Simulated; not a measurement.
Input, command and steps of a relaxation.

```yaml
crystal:
  lattice:
    - [3.4715828339, 0.0, 0.0]
    - [-1.7357914169, 3.0064789255, 0.0]
    - [0.0, 0.0, 34.0]
  atoms:
    - { symbol: Lu, position: [0.3333333333, 0.6666666667, 0.548067752] }
    - { symbol: Lu, position: [0.6666666667, 0.3333333333, 0.451932248] }
    - { symbol: C, position: [0.0, 0.0, 0.5] }
    - { symbol: O, position: [0.6666666667, 0.3333333333, 0.5716922278] }
    - { symbol: O, position: [0.3333333333, 0.6666666667, 0.4283077722] }
  periodic: [true, true, false]
basis:
  ecutwfc: 420
kpoints:
  mp_grid: { grid: [12, 12, 1] }
  band_path:
    path:
      - [0, 0, 0]
      - [0.5, 0, 0]
      - [0.3333333333333, 0.3333333333333, 0]
      - [0, 0, 0]
    npoints: 8
hamiltonian:
  xc: pbe
  dispersion: d3bj
scf:
  occupations: { method: gaussian, width: 0.1 }
output:
  forces: true
  stress: true
  eigenvalues: true
relax:
  adjacent_minimum: "off"
  f_tol: 0.01
  max_steps: 40
```

```bash
dft run input.yaml --threads 4 --pin off --max-ram 10240MiB --backend cpu --events-out ev --progress --plain --runs-dir out
```

Computed with DFT PBE+D3(BJ), scalar-relativistic, plane waves, PAW.

Of 5 frames 5 are shown, positions in Å and forces in eV/Å; the SCF threshold varies from step to step.

```xyz
5
Lattice="3.4716 0.0000 0.0000 -1.7358 3.0065 0.0000 0.0000 0.0000 34.0000" Properties=species:S:1:pos:R:3:forces:R:3 pbc="T T F" step=1 free_energy_over_end_meV_per_atom=3.81
Lu    0.0000    2.0043   18.6343    0.0000    0.0000    0.2240
Lu    1.7358    1.0022   15.3657    0.0000    0.0000   -0.2240
C     0.0000    0.0000   17.0000    0.0000    0.0000    0.0000
O     1.7358    1.0022   19.4375    0.0000    0.0000   -0.3870
O     0.0000    2.0043   14.5625    0.0000    0.0000    0.3870
5
Lattice="3.4716 0.0000 0.0000 -1.7358 3.0065 0.0000 0.0000 0.0000 34.0000" Properties=species:S:1:pos:R:3:forces:R:3 pbc="T T F" step=2 free_energy_over_end_meV_per_atom=3.28
Lu    0.0000    2.0043   18.5613    0.0000    0.0000    0.0690
Lu    1.7358    1.0022   15.4387    0.0000    0.0000   -0.0690
C     0.0000    0.0000   17.0000    0.0000    0.0000    0.0000
O     1.7358    1.0022   19.3098    0.0000    0.0000    0.2070
O     0.0000    2.0043   14.6902    0.0000    0.0000   -0.2070
5
Lattice="3.4716 0.0000 0.0000 -1.7358 3.0065 0.0000 0.0000 0.0000 34.0000" Properties=species:S:1:pos:R:3:forces:R:3 pbc="T T F" step=3 free_energy_over_end_meV_per_atom=0.04
Lu    0.0000    2.0043   18.6042    0.0000    0.0000    0.0430
Lu    1.7358    1.0022   15.3958    0.0000    0.0000   -0.0430
C     0.0000    0.0000   17.0000    0.0000    0.0000    0.0000
O     1.7358    1.0022   19.3715    0.0000    0.0000   -0.0190
O     0.0000    2.0043   14.6285    0.0000    0.0000    0.0190
5
Lattice="3.4716 0.0000 0.0000 -1.7358 3.0065 0.0000 0.0000 0.0000 34.0000" Properties=species:S:1:pos:R:3:forces:R:3 pbc="T T F" step=4 free_energy_over_end_meV_per_atom=0.00
Lu    0.0000    2.0043   18.6087    0.0000    0.0000    0.0130
Lu    1.7358    1.0022   15.3913    0.0000    0.0000   -0.0130
C     0.0000    0.0000   17.0000    0.0000    0.0000    0.0000
O     1.7358    1.0022   19.3741    0.0000    0.0000   -0.0090
O     0.0000    2.0043   14.6259    0.0000    0.0000    0.0090
5
Lattice="3.4716 0.0000 0.0000 -1.7358 3.0065 0.0000 0.0000 0.0000 34.0000" Properties=species:S:1:pos:R:3:forces:R:3 pbc="T T F" step=5 free_energy_over_end_meV_per_atom=0.00
Lu    0.0000    2.0043   18.6100    0.0000    0.0000    0.0000
Lu    1.7358    1.0022   15.3900    0.0000    0.0000    0.0000
C     0.0000    0.0000   17.0000    0.0000    0.0000    0.0000
O     1.7358    1.0022   19.3742    0.0000    0.0000    0.0000
O     0.0000    2.0043   14.6258    0.0000    0.0000    0.0000
```

It took 23 s on 4 threads of Intel(R) Xeon(R) Platinum 8488C (Sapphire Rapids), on a shared host, peak memory 0.88 GiB.

Spin-orbit coupling is left out, which matters for the bands of heavy elements. The sheet is a generated trial structure of the M2XT2 type, which may not exist.
